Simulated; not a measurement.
La16Bi15: frames of a relaxation, V_Bi, charge +0, atoms relaxed at the host's cell

Computed with a plane-wave PAW code (scalar-relativistic, PAW set soft_2): PBE, no spin polarisation, 420 eV cutoff, k-mesh 2×2×2 shifted by half a step.

Positions in Å and forces in eV/Å; free energies count from the last frame.

```
31
Lattice="6.663 6.663 6.663 -6.663 6.663 -6.663 -6.663 -6.663 6.663" Properties=species:S:1:pos:R:3:forces:R:3 pbc="T T T" step=1 dE=0.190eV
La    3.270    3.388    3.325    0.269   -0.243   -0.264
La   -3.339    6.754   -0.036    0.026   -0.518    0.123
La    0.060    9.920   -0.011    0.079    0.334    0.036
La   -3.332    3.332    3.332    0.002   -0.004   -0.064
La    0.000    6.663    3.332   -0.013    0.013    0.064
La   -3.332    3.332   -3.332   -0.028    0.013    0.069
La   -3.332    0.000    6.663    0.017   -0.057   -0.037
La   -0.005    3.297    6.719   -0.253    0.188   -0.259
La   -3.255   -0.031    0.012   -0.343    0.364   -0.028
La    0.000    3.332    0.000   -0.017    0.001    0.003
La    0.000    0.000    9.995    0.009   -0.059    0.015
La   -3.360   -3.381    3.249    0.151    0.218    0.493
La    0.000    0.000    3.332   -0.006   -0.022   -0.013
La   -9.995    0.000    0.000    0.025    0.044    0.010
La   -6.663    3.332    0.000    0.014   -0.036   -0.003
La   -6.663    0.000    3.332    0.009    0.039   -0.067
Bi   -3.332    6.663    3.332   -0.007    0.041   -0.168
Bi   -6.663    3.332   -3.332   -0.136   -0.027   -0.146
Bi   -3.332    3.332    6.663    0.099   -0.028    0.014
Bi   -6.663    0.000    0.000    0.200   -0.171    0.016
Bi   -3.332    3.332    0.000    0.022    0.068   -0.008
Bi    3.332    6.663    3.332    0.009   -0.019    0.124
Bi   -6.663   -3.332    3.332    0.064   -0.014   -0.020
Bi   -3.332    0.000    3.332    0.016   -0.191   -0.100
Bi    0.000    3.332    3.332    0.004    0.013    0.180
Bi    0.000    0.000    0.000    0.034   -0.204   -0.005
Bi   -3.332   -3.332    6.663   -0.028    0.006   -0.111
Bi    0.000    0.000    6.663    0.088    0.072    0.002
Bi   -3.332    6.663   -3.332   -0.017    0.189    0.061
Bi   -6.663    3.332    3.332   -0.176    0.005    0.099
Bi    0.000    6.663    0.000   -0.114   -0.014   -0.016
```

```
31
Lattice="6.663 6.663 6.663 -6.663 6.663 -6.663 -6.663 -6.663 6.663" Properties=species:S:1:pos:R:3:forces:R:3 pbc="T T T" step=2 dE=0.031eV
La    3.340    3.326    3.233   -0.037    0.028    0.171
La   -3.333    6.561   -0.006    0.011    0.197    0.029
La    0.086   10.005   -0.003   -0.089   -0.060    0.008
La   -3.328    3.328    3.314    0.009    0.014    0.113
La   -0.003    6.666    3.347    0.023   -0.024   -0.114
La   -3.338    3.333   -3.313    0.053   -0.029   -0.127
La   -3.327   -0.018    6.651   -0.025    0.100    0.054
La   -0.090    3.343    6.653    0.122   -0.087    0.050
La   -3.339    0.097    0.002    0.055   -0.189   -0.035
La   -0.005    3.333   -0.001    0.032    0.012   -0.018
La    0.003   -0.018    9.997   -0.015    0.096   -0.028
La   -3.321   -3.330    3.428   -0.063   -0.033   -0.181
La    0.000   -0.007    3.326    0.012    0.036    0.021
La   -9.988    0.010    0.003   -0.049   -0.083   -0.018
La   -6.660    3.321   -0.002   -0.024    0.065    0.000
La   -6.659    0.009    3.311   -0.012   -0.071    0.114
Bi   -3.331    6.683    3.309    0.004   -0.028    0.029
Bi   -6.683    3.329   -3.359    0.033    0.007    0.058
Bi   -3.328    3.327    6.664   -0.027    0.012   -0.009
Bi   -6.641   -0.026   -0.001   -0.034    0.065   -0.007
Bi   -3.330    3.330   -0.001   -0.015   -0.004    0.005
Bi    3.333    6.639    3.352   -0.008    0.027   -0.029
Bi   -6.640   -3.334    3.307   -0.027    0.003    0.024
Bi   -3.328   -0.026    3.306   -0.010    0.045    0.023
Bi    0.026    3.333    3.351   -0.033   -0.014   -0.043
Bi   -0.023   -0.020   -0.002    0.032    0.039    0.006
Bi   -3.334   -3.333    6.661    0.018   -0.010    0.004
Bi    0.021    0.023    6.661   -0.018   -0.052   -0.003
Bi   -3.332    6.683   -3.309    0.009   -0.028   -0.044
Bi   -6.682    3.330    3.354    0.042   -0.014   -0.060
Bi   -0.022    6.687   -0.005    0.033   -0.020    0.008
```

```
31
Lattice="6.663 6.663 6.663 -6.663 6.663 -6.663 -6.663 -6.663 6.663" Properties=species:S:1:pos:R:3:forces:R:3 pbc="T T T" step=4 dE=0.000eV
La    3.333    3.330    3.269    0.000    0.000    0.007
La   -3.331    6.602   -0.002    0.000    0.008    0.001
La    0.062    9.994   -0.002   -0.008   -0.001    0.000
La   -3.330    3.330    3.330   -0.001    0.001    0.000
La    0.001    6.662    3.330    0.000   -0.001   -0.002
La   -3.331    3.330   -3.334    0.001    0.000    0.000
La   -3.331   -0.002    6.661    0.000    0.001    0.001
La   -0.060    3.331    6.661    0.009   -0.001    0.001
La   -3.331    0.059   -0.002    0.000   -0.007   -0.001
La    0.001    3.331   -0.002    0.000   -0.001    0.000
La    0.001   -0.002    9.993    0.000    0.002    0.000
La   -3.330   -3.333    3.390   -0.001    0.000   -0.008
La    0.001   -0.001    3.329    0.000    0.000    0.001
La   -9.994   -0.001   -0.002    0.000    0.000   -0.001
La   -6.662    3.330   -0.002    0.000    0.001    0.000
La   -6.662   -0.001    3.329   -0.001   -0.001    0.002
Bi   -3.330    6.679    3.312    0.000   -0.002    0.002
Bi   -6.679    3.330   -3.351    0.002    0.000    0.003
Bi   -3.331    3.330    6.661   -0.001    0.000   -0.001
Bi   -6.645   -0.019   -0.002   -0.001    0.002    0.000
Bi   -3.331    3.330   -0.002    0.000    0.000    0.000
Bi    3.333    6.644    3.347    0.000    0.003   -0.003
Bi   -6.645   -3.333    3.312   -0.003    0.000    0.002
Bi   -3.330   -0.019    3.312    0.000    0.003    0.003
Bi    0.019    3.330    3.347   -0.003    0.000   -0.002
Bi   -0.017   -0.018   -0.002    0.003    0.002    0.000
Bi   -3.331   -3.333    6.661    0.000   -0.001    0.000
Bi    0.018    0.016    6.661   -0.002   -0.003    0.000
Bi   -3.330    6.679   -3.316    0.000   -0.002   -0.004
Bi   -6.679    3.330    3.347    0.002    0.000   -0.003
Bi   -0.017    6.680   -0.002    0.003   -0.003    0.000
```

Wall-clock times: PBE cell relaxation (2 atoms), 1 s; PBE single point (32 atoms), 3.2 s; PBE relaxation (31 atoms), 56 s. They ran on 8 threads of AMD EPYC 9R45 (Zen 5). Launch command: `dft run input.yaml --threads 8 --pin off --max-ram 14336MiB --backend cpu --events-out ev --progress --plain --runs-dir out`. The times give a sense of scale, and aren't a controlled comparison. The machines were shared, so the times are rough. The program was a development build.
